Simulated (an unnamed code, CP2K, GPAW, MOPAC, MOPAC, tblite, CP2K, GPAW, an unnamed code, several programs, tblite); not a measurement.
# Ga2SbP from cheap methods to r2SCAN

Aim: run Ga2SbP through methods of unlike cost and see what each gets.

Method: no spin polarisation, static lattice; gaps from single points on the cell relaxed beforehand with r²SCAN, in MOPAC, tblite, CP2K, GPAW, the unnamed code (versions at each run).

**1. The system as given**

The structure is tetragonal, space group P-4m2 (No. 115). Conventional cell: a = 4.093 Å, b = 4.093 Å, c = 5.803 Å, α = 90.00°, β = 90.00°, γ = 90.00°. P (site symmetry -4m2) is surrounded by 4 Ga at 2.42 Å. Ga (site symmetry 2mm) is surrounded by 2 P at 2.42 Å and 2 Sb at 2.60 Å. Sb (site symmetry -4m2) has 4 Ga at 2.60 Å as nearest neighbours.

Structure file:

```cif
data_structure
_symmetry_space_group_name_H-M 'P 1'
_symmetry_Int_Tables_number 1
_cell_length_a 4.0926
_cell_length_b 4.0926
_cell_length_c 5.8035
_cell_angle_alpha 90.000
_cell_angle_beta 90.000
_cell_angle_gamma 90.000
_cell_volume 97.21
loop_
_atom_site_label
_atom_site_type_symbol
_atom_site_fract_x
_atom_site_fract_y
_atom_site_fract_z
_atom_site_occupancy
P1 P 0.00000 0.00000 0.00000 1
Ga1 Ga 0.00000 0.50000 0.77597 1
Sb1 Sb 0.50000 0.50000 0.50000 1
Ga2 Ga 0.50000 0.00000 0.22403 1
```

The structure type (ordered alloy on zincblende lattice) is imposed and need not be the compound's stable one.

**2. PM6 (semi-empirical, MOPAC 23.2.5)**

The gap of PM6 and PM7 is a difference of Hartree-Fock-like orbital energies, with no screening; it often comes out too large, and it hangs on the parameters.

run.mop

```
PM6 1SCF GRADIENTS AUX(PRECISION=6) THREADS=1
crystal as a cluster of 2x2x2 conventional cells

P 0.000000 1 0.000000 1 0.000000 1
Ga 0.000000 1 2.046311 1 4.503309 1
Sb 2.046311 1 2.046311 1 2.901746 1
Ga 2.046311 1 0.000000 1 1.300183 1
P 0.000000 1 0.000000 1 5.803493 1
Ga 0.000000 1 2.046311 1 10.306802 1
Sb 2.046311 1 2.046311 1 8.705239 1
Ga 2.046311 1 0.000000 1 7.103676 1
P 0.000000 1 4.092622 1 0.000000 1
Ga 0.000000 1 6.138933 1 4.503309 1
Sb 2.046311 1 6.138933 1 2.901746 1
Ga 2.046311 1 4.092622 1 1.300183 1
P 0.000000 1 4.092622 1 5.803493 1
Ga 0.000000 1 6.138933 1 10.306802 1
Sb 2.046311 1 6.138933 1 8.705239 1
Ga 2.046311 1 4.092622 1 7.103676 1
P 4.092622 1 0.000000 1 0.000000 1
Ga 4.092622 1 2.046311 1 4.503309 1
Sb 6.138933 1 2.046311 1 2.901746 1
Ga 6.138933 1 0.000000 1 1.300183 1
P 4.092622 1 0.000000 1 5.803493 1
Ga 4.092622 1 2.046311 1 10.306802 1
Sb 6.138933 1 2.046311 1 8.705239 1
Ga 6.138933 1 0.000000 1 7.103676 1
P 4.092622 1 4.092622 1 0.000000 1
Ga 4.092622 1 6.138933 1 4.503309 1
Sb 6.138933 1 6.138933 1 2.901746 1
Ga 6.138933 1 4.092622 1 1.300183 1
P 4.092622 1 4.092622 1 5.803493 1
Ga 4.092622 1 6.138933 1 10.306802 1
Sb 6.138933 1 6.138933 1 8.705239 1
Ga 6.138933 1 4.092622 1 7.103676 1
Tv 8.185244 1 0.000000 1 0.000000 1
Tv 0.000000 1 8.185244 1 0.000000 1
Tv 0.000000 1 0.000000 1 11.606985 1
```

On the command line:

```bash
$ mopac run.mop
```

What it wrote, cut to the lines that bear on the results:

```text
[...]
           Empirical Formula: P8 Ga16 Sb8  =    32 atoms
[...]
     SCF FIELD WAS ACHIEVED
[...]
                                                       MOPAC v23.2.5 Linux
          FINAL HEAT OF FORMATION =      -4876.57415 KCAL/MOL =  -20403.58624 KJ/MOL
          H.o.F. per unit cell    =       -609.57177 KCAL, for 8 unit cells, unit cell = P1 Ga2 Sb1
          GRADIENT NORM           =       1859.70819          =       328.75307 PER ATOM
          IONIZATION POTENTIAL    =          8.374982 EV
          HOMO LUMO ENERGIES (EV) =         -8.375 -2.086
          NO. OF FILLED LEVELS    =         64
          MOLECULAR WEIGHT        =       2337.5501         POINT GROUP:  C1
          VOLUME OF UNIT CELL     =        777.647 CUBIC ANGSTROMS
          DENSITY                 =          4.991 GRAMS/CC
                              A   =          8.185 ANGSTROMS
                              B   =          8.185 ANGSTROMS
                              C   =         11.607 ANGSTROMS
[...]
                             CARTESIAN COORDINATES
   1    P        0.000000000     0.000000000     0.000000000
   2   Ga        0.000000000     2.046311000     4.503309000
   3   Sb        2.046311000     2.046311000     2.901746000
   4   Ga        2.046311000     0.000000000     1.300183000
   5    P        0.000000000     0.000000000     5.803493000
   6   Ga        0.000000000     2.046311000    10.306802000
   7   Sb        2.046311000     2.046311000     8.705239000
   8   Ga        2.046311000     0.000000000     7.103676000
   9    P        0.000000000     4.092622000     0.000000000
  10   Ga        0.000000000     6.138933000     4.503309000
  11   Sb        2.046311000     6.138933000     2.901746000
  12   Ga        2.046311000     4.092622000     1.300183000
  13    P        0.000000000     4.092622000     5.803493000
[...]
              NET ATOMIC CHARGES AND DIPOLE CONTRIBUTIONS
  ATOM NO.   TYPE          CHARGE      No. of ELECS.   s-Pop       p-Pop       d-Pop
    1          P           1.096029        3.9040     1.26635     2.60073     0.03690
    2         Ga          -1.409251        4.4093     1.24661     3.16264
    3         Sb           1.725268        3.2747     1.04677     2.22411     0.00385
    4         Ga          -1.409090        4.4091     1.24671     3.16238
    5          P           1.095961        3.9040     1.26614     2.60100     0.03690
    6         Ga          -1.409122        4.4091     1.24671     3.16241
    7         Sb           1.725226        3.2748     1.04678     2.22414     0.00385
    8         Ga          -1.409093        4.4091     1.24668     3.16242
    9          P           1.097428        3.9026     1.26789     2.59777     0.03691
   10         Ga          -1.410471        4.4105     1.24670     3.16377
   11         Sb           1.724240        3.2758     1.04568     2.22623     0.00385
   12         Ga          -1.411210        4.4112     1.24689     3.16432
[...]
 * JOB ENDED NORMALLY *
[...]
```

Hardware: 1 thread of Arm Neoverse V2, shared host.

Gap 6.29 eV. The 32 atoms of the cluster fold only a few k-points onto the zone centre, so gap and energy may not be converged in the cluster's size. The state is unphysical (charges of P +1.10, Sb +1.72, Ga -1.41; a heat of formation of -152 kcal/mol an atom), so these numbers say nothing of the crystal.

**3. GFN1-xTB (tight binding, tblite 0.8.0)**

run.py

```python
import json
from ase import Atoms
from ase.build import make_supercell
from ase.units import Bohr, GPa, Hartree
from tblite.interface import Calculator

atoms = Atoms(['P', 'Ga', 'Sb', 'Ga'],
              cell=[[4.092622, 0.0, 0.0], [0.0, 4.092622, 0.0], [0.0, 0.0, 5.803493]],
              scaled_positions=[[-0.0, 0.0, 0.0], [0.0, 0.5, 0.775965], [0.5, 0.5, 0.5], [0.5, 0.0, 0.224035]],
              pbc=True)
cluster = make_supercell(atoms, [[2, 0, 0], [0, 2, 0], [0, 0, 2]])
calc = Calculator('GFN1-xTB', cluster.numbers, cluster.positions / Bohr, lattice=cluster.cell[:] / Bohr, periodic=cluster.pbc)
calc.set('temperature', 0.02 / Hartree)
calc.set('max-iter', 150)
res = calc.singlepoint()
levels = res.get('orbital-energies') * Hartree
nv = round(res.get('orbital-occupations').sum() / 2)
cells = len(cluster) // len(atoms)
out = {'energy_per_cell': res.get('energy') * Hartree / cells, 'homo': levels[nv - 1], 'lumo': levels[nv],
       'stress': (-res.get('virial') * Hartree / cluster.get_volume() / GPa).tolist(), 'charges': res.get('charges')[:len(atoms)].tolist(), 'electrons': 2 * nv / cells}
json.dump(out, open('results.json', 'w'))
for key, value in out.items():
    print(key, value)
```

On the command line:

```bash
$ python run.py
```

What it wrote:

```text
------------------------------------------------------------
  cycle        total energy    energy error   density error
------------------------------------------------------------
      1     -61.67700802462  -6.1717839E+01   4.4924087E-01
      2     -55.70998434342   5.9670237E+00   5.4051368E-01
      3     -62.57400091063  -6.8640166E+00   2.5279529E-01
      4     -63.09450374154  -5.2050283E-01   3.0369294E-02
      5     -63.10867654985  -1.4172808E-02   1.5507622E-02
      6     -63.11217297146  -3.4964216E-03   4.6019749E-03
      7     -63.11204197015   1.3100131E-04   2.8398956E-03
      8     -63.11217482595  -1.3285580E-04   1.7149601E-03
      9     -63.11223460536  -5.9779407E-05   5.9622500E-04
     10     -63.11224285189  -8.2465254E-06   3.9262215E-04
     11     -63.11224312574  -2.7385622E-07   1.5269511E-04
     12     -63.11224342326  -2.9751741E-07   2.0288969E-05
     13     -63.11224342829  -5.0344866E-09   9.7119444E-06
------------------------------------------------------------

energy_per_cell -214.67145234888994
homo -6.80353628195585
lumo -6.803534879136575
stress [[11.197370422540967, -1.9657921245368964e-07, 4.500858783857417e-07], [-1.965792123796384e-07, 11.197336491811539, 1.3206204103994354e-06], [4.500858790143181e-07, 1.320620410914878e-06, 5.322469114727354]]
charges [-0.20036039555011373, 0.044826366885272, 0.11067557011264123, 0.04481597020382477]
electrons 16.0
```

No gap; pressure 9.2 GPa. The 32 atoms of the cluster fold only a few k-points onto the zone centre, so gap and energy may not be converged in the cluster's size.

Further single points at scaled volumes (the reference cell, shape and fractional coordinates held; logs not shown):

| volume (Å³/atom) | energy (meV/atom, from the lowest) |
| --- | --- |
| 21.39 | 392.2 |
| 22.84 | 191.2 |
| 24.30 | 74.2 |
| 25.76 | 16.3 |
| 27.22 | 0.0 |

A third-order Birch-Murnaghan fit gives V₀ = 27.21 Å³ an atom and B₀ = 60 GPa, with shape and fractional coordinates held.

**4. PBE/single-zeta (small basis, GPAW 26.7.0)**

A small atomic basis brings errors of its own in gap and pressure, and the grid adds noise to the pressure.

run.py

```python
import json
from ase import Atoms
from gpaw import GPAW, PW, FermiDirac

atoms = Atoms(['P', 'Ga', 'Sb', 'Ga'],
              cell=[[4.092622, 0.0, 0.0], [0.0, 4.092622, 0.0], [0.0, 0.0, 5.803493]],
              scaled_positions=[[-0.0, 0.0, 0.0], [0.0, 0.5, 0.775965], [0.5, 0.5, 0.5], [0.5, 0.0, 0.224035]],
              pbc=True)
calc = GPAW(mode='lcao', basis='sz(dzp)', h=0.2, xc='PBE', kpts={'size': (4, 4, 4), 'gamma': True},
            occupations=FermiDirac(0.02), maxiter=100, legacy_gpaw=True, txt='gpaw.txt')
atoms.calc = calc
res = {'energy': atoms.get_potential_energy(force_consistent=True)}
res['electrons'] = calc.get_number_of_electrons()
res['k'] = calc.get_ibz_k_points().tolist()
res['levels'] = [calc.get_eigenvalues(kpt=i).tolist() for i in range(len(res['k']))]
points = [[0.0, 0.0, 0.0], [0.0, 0.5, 0.0], [0.5, 0.5, 0.0], [0.0, 0.0, 0.5], [0.0, 0.5, 0.5], [0.5, 0.5, 0.5]]
bands = calc.fixed_density(kpts=points, symmetry='off', txt='bands.txt')
res['points'] = [bands.get_eigenvalues(kpt=i).tolist() for i in range(len(points))]
json.dump(res, open('results.json', 'w'))
print('free energy (eV):', round(res['energy'], 5))
```

On the command line:

```bash
$ python run.py
```

What it wrote, cut to the lines that bear on the results:

```text
[...]
    cutoffs:
[...]
  Total Charge: 0.000000
[...]
Number of atoms: 4
[...]
Number of bands in calculation: 20
Number of valence electrons: 26
[...]
iter:   1   -14.053514        c
[...]
iter:   8   -13.928453c       c -4.88c
Converged after 8 iterations.
Dipole moment: (-2.369717, -2.369717, -1.824492) |e|*Ang
Energy contributions relative to reference atoms: (reference = -291353.814965)
Kinetic:        +74.841806
Potential:      -67.239612
External:        +0.000000
XC:             -21.695687
Entropy (-ST):   -0.000014
Local:           +0.165047
SIC:             +0.000000
--------------------------
Free energy:    -13.928460
Extrapolated:   -13.928453
[...]
 Kpt  Band  Eigenvalues  Occupancy
  0    11      5.04316    1.99855
  0    12      5.04316    1.99855
  0    13      5.31839    0.00290
  0    14      7.20823    0.00000
  1    11      4.45019    2.00000
  1    12      4.45019    2.00000
  1    13      6.42974    0.00000
  1    14      7.57654    0.00000
Fermi level: 5.18771
Gap: 0.275 eV
Transition (v -> c):
  (s=0, k=0, n=12, [0.00, 0.00, 0.00]) -> (s=0, k=0, n=13, [0.00, 0.00, 0.00])
No difference between direct/indirect transitions
free energy (eV): -13.92846
```

Hardware: 1 thread of Arm Neoverse V2, shared host.

Gap 0.28 eV.

**5. PBE/SZV (small basis, CP2K 2026.2)**

run.inp

```
&GLOBAL
 PROJECT run
 RUN_TYPE ENERGY_FORCE
 PRINT_LEVEL LOW
&END GLOBAL
&FORCE_EVAL
 METHOD QS
 STRESS_TENSOR ANALYTICAL
 &DFT
  BASIS_SET_FILE_NAME BASIS_MOLOPT
  POTENTIAL_FILE_NAME GTH_POTENTIALS
  &QS
   EXTRAPOLATION USE_GUESS
  &END QS
  &MGRID
   CUTOFF 500
   REL_CUTOFF 50
  &END MGRID
  &XC
   &XC_FUNCTIONAL PBE
   &END XC_FUNCTIONAL
  &END XC
  &KPOINTS
   SCHEME MONKHORST-PACK 5 5 5
   SYMMETRY F
   FULL_GRID F
  &END KPOINTS
  &SCF
   ADDED_MOS 10
   EPS_SCF 1e-6
   MAX_SCF 80
   &DIAGONALIZATION
   &END DIAGONALIZATION
   &MIXING
    METHOD BROYDEN_MIXING
    ALPHA 0.3
   &END MIXING
   &SMEAR
    METHOD FERMI_DIRAC
    ELECTRONIC_TEMPERATURE [K] 232
   &END SMEAR
   &PRINT
    &ITERATION_INFO
    &END ITERATION_INFO
   &END PRINT
  &END SCF
  &PRINT
   &BAND_STRUCTURE
    FILE_NAME bands.bs
    ADDED_MOS 6
    &KPOINT_SET
     UNITS B_VECTOR
     SPECIAL_POINT 0.00000000 0.00000000 0.00000000
     NPOINTS 0
    &END KPOINT_SET
    &KPOINT_SET
     UNITS B_VECTOR
     SPECIAL_POINT 0.00000000 0.50000000 0.00000000
     NPOINTS 0
    &END KPOINT_SET
    &KPOINT_SET
     UNITS B_VECTOR
     SPECIAL_POINT 0.50000000 0.50000000 0.00000000
     NPOINTS 0
    &END KPOINT_SET
    &KPOINT_SET
     UNITS B_VECTOR
     SPECIAL_POINT 0.00000000 0.00000000 0.50000000
     NPOINTS 0
    &END KPOINT_SET
    &KPOINT_SET
     UNITS B_VECTOR
     SPECIAL_POINT 0.00000000 0.50000000 0.50000000
     NPOINTS 0
    &END KPOINT_SET
    &KPOINT_SET
     UNITS B_VECTOR
     SPECIAL_POINT 0.50000000 0.50000000 0.50000000
     NPOINTS 0
    &END KPOINT_SET
    &KPOINT_SET
     UNITS B_VECTOR
     SPECIAL_POINT 0.25000000 0.00000000 0.00000000
     NPOINTS 0
    &END KPOINT_SET
    &KPOINT_SET
     UNITS B_VECTOR
     SPECIAL_POINT 0.00000000 0.25000000 0.00000000
     NPOINTS 0
    &END KPOINT_SET
    &KPOINT_SET
     UNITS B_VECTOR
     SPECIAL_POINT 0.00000000 0.00000000 0.25000000
     NPOINTS 0
    &END KPOINT_SET
    &KPOINT_SET
     UNITS B_VECTOR
     SPECIAL_POINT 0.25000000 0.25000000 0.00000000
     NPOINTS 0
    &END KPOINT_SET
    &KPOINT_SET
     UNITS B_VECTOR
     SPECIAL_POINT 0.25000000 0.00000000 0.25000000
     NPOINTS 0
    &END KPOINT_SET
    &KPOINT_SET
     UNITS B_VECTOR
     SPECIAL_POINT 0.00000000 0.25000000 0.25000000
     NPOINTS 0
    &END KPOINT_SET
    &KPOINT_SET
     UNITS B_VECTOR
     SPECIAL_POINT 0.25000000 0.25000000 0.25000000
     NPOINTS 0
    &END KPOINT_SET
   &END BAND_STRUCTURE
  &END PRINT
 &END DFT
 &SUBSYS
  &CELL
   A 4.09262187 0.00000000 0.00000000
   B 0.00000000 4.09262187 0.00000000
   C 0.00000000 0.00000000 5.80349258
  &END CELL
  &COORD
   SCALED
   P -0.00000000 0.00000000 0.00000000
   Ga 0.00000000 0.50000000 0.77596537
   Sb 0.50000000 0.50000000 0.50000000
   Ga 0.50000000 0.00000000 0.22403463
  &END COORD
  &KIND P
   BASIS_SET SZV-MOLOPT-SR-GTH
   POTENTIAL GTH-PBE
  &END KIND
  &KIND Ga
   BASIS_SET SZV-MOLOPT-SR-GTH
   POTENTIAL GTH-PBE
  &END KIND
  &KIND Sb
   BASIS_SET SZV-MOLOPT-SR-GTH
   POTENTIAL GTH-PBE
  &END KIND
 &END SUBSYS
 &PRINT
  &STRESS_TENSOR
  &END STRESS_TENSOR
  &FORCES
  &END FORCES
 &END PRINT
&END FORCE_EVAL
```

On the command line:

```bash
$ cp2k.psmp -i run.inp
```

What it wrote, cut to the lines that bear on the results:

```text
[...]
 CP2K| version string:                                       CP2K version 2026.2
[...]
                             - Atoms:                                          4
[...]
                             - Spherical basis functions:                     26
[...]
 Number of electrons:                                                         36
[...]
     1 NoMix/Diag. 0.30E+00     1.02763974      -161.1721740580 -1.61E+02
[...]
    12 Broy./Diag. 0.30E+00     0.00000029      -161.2625844851 -8.67E-07
  *** SCF run converged in    12 steps ***
[...]
  Overlap energy of the core charge distribution:               0.00000000820014
  Self energy of the core charge distribution:               -222.94186508812214
  Core Hamiltonian energy:                                     65.01602885253344
  Hartree energy:                                              20.26209294620825
  Exchange-correlation energy:                                -23.59884120393083
  Electronic entropic energy:                                  -0.00000000003695
  Fermi energy:                                                 0.19482547560636
  Total energy:                                              -161.26258448514810
  Total energy (extrapolated to T->0):                       -161.26258448512962
[...]
 ENERGY| Total FORCE_EVAL ( QS ) energy [hartree]           -161.262581696721099
 FORCES| Atomic forces [hartree/bohr]
 FORCES|   Atom     x               y               z               |f|
 FORCES|      1  1.43267764E-10  1.49965496E-10  1.06214180E-09   1.08220169E-09
 FORCES|      2  7.46424045E-08  2.21501606E-09 -8.73144349E-03   8.73144349E-03
 FORCES|      3 -2.05878898E-10 -2.12207244E-10  4.61821865E-08   4.61831330E-08
 FORCES|      4  2.30850105E-09  7.46443103E-08  8.73139625E-03   8.73139625E-03
 FORCES| Sum     7.68882945E-08  7.67970846E-08  4.87633198E-12
 FORCES| Total atomic force                                       1.08671993E-07
[...]
```

Gap 0.66 eV; pressure 4.6 GPa.

Further single points at scaled volumes (the reference cell, shape and fractional coordinates held; logs not shown):

| volume (Å³/atom) | energy (meV/atom, from the lowest) |
| --- | --- |
| 21.39 | 213.6 |
| 22.84 | 88.6 |
| 24.30 | 21.9 |
| 25.76 | 0.0 |
| 27.22 | 7.9 |

A third-order Birch-Murnaghan fit gives V₀ = 26.03 Å³ an atom and B₀ = 57 GPa, with shape and fractional coordinates held.

**6. coarse PBE (low cutoff and mesh, the unnamed code)**

input.yaml

```yaml
crystal:
  lattice:
    - [4.0926218737, 0.0, 0.0]
    - [0.0, 4.0926218737, 0.0]
    - [0.0, 0.0, 5.80349258]
  atoms:
    - { symbol: P, position: [0.0, 0.0, 0.0] }
    - { symbol: Ga, position: [0.0, 0.5, 0.7759653733] }
    - { symbol: Sb, position: [0.5, 0.5, 0.5] }
    - { symbol: Ga, position: [0.5, 0.0, 0.2240346267] }
kpoints:
  mp_grid: { grid: [2, 2, 2] }
  band_path:
    path:
      - [0.0, 0.0, 0.0]
      - [0.0, 0.5, 0.0]
      - [0.5, 0.5, 0.0]
      - [0.0, 0.0, 0.5]
      - [0.0, 0.5, 0.5]
      - [0.5, 0.5, 0.5]
    npoints: 1
hamiltonian:
  xc: pbe
scf:
  occupations: { method: fermi_dirac, width: 0.02 }
  n_extra_bands: 5
output:
  forces: true
  stress: true
  eigenvalues: true
basis:
  ecutwfc: 260
```

On the command line:

```bash
$ dft run input.yaml --threads 2 --pin off --max-ram 2764MiB --backend cpu --events-out ev --progress --plain --runs-dir out
```

What it wrote, cut to the lines that bear on the results:

```text
Warning: basis.ecutwfc = 260 eV is below the records' recommended 420 eV, and the density's cutoff is lower with it unless basis.ecutrho_ratio is high enough to keep the records' density cutoff: compare with a run at a higher cutoff
Warning: RAYON_NUM_THREADS=2 ignored (pool sized by the plan → 2); use --threads N
scf.n_extra_bands = 5 over 23 filled bands (N_el = 46.0): the run solves 28 bands
[...]
Pseudopotentials: kind: paw
Pseudopotential: P, paw, valence charge 5, recommended cutoff 420 eV (normal), P.paw
Pseudopotential: Ga, paw, valence charge 13, recommended cutoff 420 eV (normal), Ga.paw
Pseudopotential: Sb, paw, valence charge 15, recommended cutoff 420 eV (normal), Sb.paw
Functional definition: PBE
[...]
Crystal: 4 atoms, lattice volume = 97.206 Å³
Basis set: ecut = 260 eV, 919 PW (Γ), exchange–correlation on 48×48×64 points (8 copies of the dense FFT grid, shifted against one another)
Bands: 28, of which v1, the nominal top of the filled ones, is band 23 counted from 1 (22 counted from 0)
[...]
Space group: P-4m2 (ITA 115), of the structure as read, at distance tolerance 4.6e-5 Å
k-points: 6 of 8
[...]
SCF iter   1: F=—  HF=-14802.939611 eV  |F-HF|=—  |Δ(HF+E_count)|=         —  Δρ=9.49e-3  dr2=7.43e-2  ethr=1.77e-3  ⟨swp⟩=6.5  Hψ=725  notcnv=0
[...]
SCF iter   8: F=-14802.743253 eV  HF=-14802.743253 eV  |F-HF|=1.84e-9  |Δ(HF+E_count)|=   1.98e-7  Δρ=2.25e-6  dr2=8.85e-9  ethr=2.17e-10  ⟨swp⟩=8.0  Hψ=682  notcnv=0
[...]
NSCF: frozen V_eff on 6 k-points
SCF converged after 8 iterations
Free energy (F): -14802.743253 eV
[...]
E sigma→0 (E₀):  -14802.742182 eV
Entropy (-TS):   -0.002142 eV (-0.535 meV/atom)
Fermi energy:    7.884709 eV
[...]
--- Forces (eV/Å), atoms counted from 1 ---
  atom   1  P      0.00000000     0.00000000     0.00000000
  atom   2  Ga     0.00000000     0.00000000    -0.03084734
  atom   3  Sb    -0.00000000     0.00000000     0.00000000
  atom   4  Ga    -0.00000000     0.00000000     0.03084734
[...]
--- Stress (GPa, compression-positive) ---
        6.369945       0.000000      -0.000000
        0.000000       6.369945       0.000000
       -0.000000       0.000000       0.458503
  P = ⅓ Tr σ = 4.3995 GPa (43.995 kbar)
--- Band table (eV; the first three rows and the last of 6) ---
[... band rows left out ...]
[...]
```

Run time: 0.79 s. Hardware: 2 threads of Arm Neoverse V2, shared host; peak memory 0.3 GiB.

Gap 0.13 eV; pressure 4.4 GPa.

Further single points at scaled volumes (the reference cell, shape and fractional coordinates held; logs not shown):

| volume (Å³/atom) | energy (meV/atom, from the lowest) |
| --- | --- |
| 22.36 | 100.9 |
| 23.33 | 88.8 |
| 24.30 | 42.2 |
| 25.27 | 15.6 |
| 26.25 | 0.0 |
| 27.22 | 13.8 |

No fit is made from these points.

(Part 1 of 2 ends here.)
